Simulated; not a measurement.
# ThIr2 (MgCu2 type): zero-pressure volume and bulk modulus with rPW86-PBE + rVV10

An exercise on one series of results from a longer session: the logs are not shown, and one member is left open.

Computed with an electronic-structure code (DFT rPW86-PBE + rVV10, scalar-relativistic, plane waves, PAW, unless a step's input says otherwise).

15 further runs of the same task are left out: 1 that didn't finish, 14 set aside as unsound or not needed.

## The system as given

It takes space group Fd-3m (No. 227, cubic). The conventional cell has a = 7.642 Å, b = 7.642 Å, c = 7.642 Å, α = 90.00°, β = 90.00°, γ = 90.00°. Th (site symmetry -43m) has 12 Ir at 3.17 Å and 4 Th at 3.31 Å as nearest neighbours. Ir (site symmetry -3m) is surrounded by 6 Ir at 2.70 Å.

As a file:

```xyz
6
Lattice="0.0000 3.8210 3.8210 3.8210 0.0000 3.8210 3.8210 3.8210 0.0000" Properties=species:S:1:pos:R:3 pbc="T T T"
Th    5.7315    5.7315    5.7315
Th    3.8210    3.8210    3.8210
Ir    0.9553    0.9553    0.9553
Ir    0.9553    2.8658    2.8658
Ir    2.8658    0.9553    2.8658
Ir    2.8658    2.8658    0.9553
```

At PBE, an earlier run found 5.60 GPa for this cell of 18.596 Å³/atom (6×6×6 mesh), no gap. The cell is compressed at this level.

Set-up of the first run:

Contents of input.yaml:

```yaml
crystal:
  lattice:
    - [0.0, 3.8210009895, 3.8210009895]
    - [3.8210009895, 0.0, 3.8210009895]
    - [3.8210009895, 3.8210009895, 0.0]
  atoms:
    - { symbol: Th, position: [0.75, 0.75, 0.75] }
    - { symbol: Th, position: [0.5, 0.5, 0.5] }
    - { symbol: Ir, position: [0.125, 0.125, 0.125] }
    - { symbol: Ir, position: [0.625, 0.125, 0.125] }
    - { symbol: Ir, position: [0.125, 0.625, 0.125] }
    - { symbol: Ir, position: [0.125, 0.125, 0.625] }
basis:
  ecutwfc: 420
  ecutrho_ratio: 4
kpoints:
  mp_grid: { grid: [6, 6, 6] }
hamiltonian:
  xc: { exchange: rpw86, correlation: pbe }
  dispersion: rvv10
scf:
  occupations: { method: gaussian, width: 0.05 }
output:
  forces: true
  stress: true
  eigenvalues: true
```

Command:

```bash
dft run input.yaml --threads 8 --pin off --max-ram 12288MiB --backend cpu --events-out ev --progress --plain --runs-dir out
```

Among the steps run: At the given cell; Stepping to 20.135 Å³/atom; Stepping to 19.668 Å³/atom; Volume × 0.98 of the new zero; Volume × 1.02 of the new zero; Volume × 0.96 of the new zero; Volume × 1.04 of the new zero.

One table of the session follows, with a row left open; its other results are not shown here.

It belongs to the step «Energy and pressure against volume». 

| volume (Å³/atom) | energy (meV/atom) | pressure (GPa) |
| --- | --- | --- |
| 18.881 | 20.74 | 8.74 |
| 19.274 | ? | ? |
| 19.668 | 0.00 | 0.00 |
| 20.061 | 4.62 | -3.69 |
| 20.454 | 17.84 | -6.98 |

**Question.** Estimate the row for volume (Å³/atom) = 19.274.

Worked estimate for «energy (meV/atom)». A straight line through the neighbours (18.881, 20.74) and (19.668, 0.00) gives 20.74 + (0.00 − 20.74) × (19.274 − 18.881) / (19.668 − 18.881) = 10.38; a parabola fitted to 3 rows on both sides gives 5.38.

**Answer.** energy (meV/atom): 5.00; pressure (GPa): 4.13. In «energy (meV/atom)» the line misses by +5.38 and the parabola by +0.38.

Timing: 8 of the runs behind this (inputs of 6 atoms) needed 1 to 1.7 s of wall time each (median 1.6 s), on 8 threads of Arm Neoverse V1. Of these: PBE single point, 1 s. The hosts were shared, so the times are rough. The program was a development build.
